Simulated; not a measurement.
Method: DFT PBE, scalar-relativistic, plane waves, PAW. Several structures of MoW3 were relaxed, and the powder pattern of one of them was computed from 10° to 70° in 2θ (λ = 1.5406 Å; lines under 1 % are left out).

Cu Kα1 powder pattern (kinematic, no thermal factors).
```tsv
2θ (°)	relative intensity
19.35	2
25.45	5
33.47	1
37.81	2
38.94	100
39.27	24
48.05	28
55.15	1
62.71	1
63.73	24
```

Problem. Which structure gives it?
A.

```cif
data_structure
_symmetry_space_group_name_H-M 'P4/nmm:1'
_symmetry_Int_Tables_number 129
_cell_length_a 3.1805
_cell_length_b 3.1805
_cell_length_c 12.6950
_cell_angle_alpha 90.000
_cell_angle_beta 90.000
_cell_angle_gamma 90.000
_cell_volume 128.42
loop_
_atom_site_label
_atom_site_type_symbol
_atom_site_symmetry_multiplicity
_atom_site_Wyckoff_symbol
_atom_site_fract_x
_atom_site_fract_y
_atom_site_fract_z
_atom_site_occupancy
Mo1 Mo 2 c 0.50000 0.00000 0.06207 1
W1 W 2 c 0.00000 0.50000 0.68804 1
W2 W 2 c 0.50000 0.00000 0.81358 1
W3 W 2 c 0.00000 0.50000 0.43737 1
```

B.

```cif
data_structure
_symmetry_space_group_name_H-M 'I4/mmm'
_symmetry_Int_Tables_number 139
_cell_length_a 3.7838
_cell_length_b 3.7838
_cell_length_c 9.1691
_cell_angle_alpha 90.000
_cell_angle_beta 90.000
_cell_angle_gamma 90.000
_cell_volume 131.28
loop_
_atom_site_label
_atom_site_type_symbol
_atom_site_symmetry_multiplicity
_atom_site_Wyckoff_symbol
_atom_site_fract_x
_atom_site_fract_y
_atom_site_fract_z
_atom_site_occupancy
Mo1 Mo 2 a 0.00000 0.00000 0.00000 1
W1 W 2 b 0.50000 0.50000 0.00000 1
W2 W 4 d 0.50000 0.00000 0.25000 1
```

C.

```cif
data_structure
_symmetry_space_group_name_H-M 'P4/mmm'
_symmetry_Int_Tables_number 123
_cell_length_a 3.1777
_cell_length_b 3.1777
_cell_length_c 6.3567
_cell_angle_alpha 90.000
_cell_angle_beta 90.000
_cell_angle_gamma 90.000
_cell_volume 64.19
loop_
_atom_site_label
_atom_site_type_symbol
_atom_site_symmetry_multiplicity
_atom_site_Wyckoff_symbol
_atom_site_fract_x
_atom_site_fract_y
_atom_site_fract_z
_atom_site_occupancy
Mo1 Mo 1 a 0.00000 0.00000 0.00000 1
W1 W 2 h 0.50000 0.50000 0.24909 1
W2 W 1 b 0.00000 0.00000 0.50000 1
```

D.

```cif
data_structure
_symmetry_space_group_name_H-M 'Cmmm'
_symmetry_Int_Tables_number 65
_cell_length_a 3.1739
_cell_length_b 4.4953
_cell_length_c 9.0019
_cell_angle_alpha 90.000
_cell_angle_beta 90.000
_cell_angle_gamma 90.000
_cell_volume 128.44
loop_
_atom_site_label
_atom_site_type_symbol
_atom_site_symmetry_multiplicity
_atom_site_Wyckoff_symbol
_atom_site_fract_x
_atom_site_fract_y
_atom_site_fract_z
_atom_site_occupancy
Mo1 Mo 2 a 0.00000 0.00000 0.00000 1
W1 W 4 l 0.50000 0.00000 0.75066 1
W2 W 2 d 0.00000 0.00000 0.50000 1
```

Solution. B. Its strongest line, at 2θ = 38.94°, has d = λ/(2 sin θ) = 2.311 Å and is the (1 1 2) reflection of the conventional I4/mmm cell with a = 3.784 Å, c = 9.169 Å. The others have their strongest lines at 40.1° (A); 40.1° (C); 40.1° (D).

The cells needn't be stable.
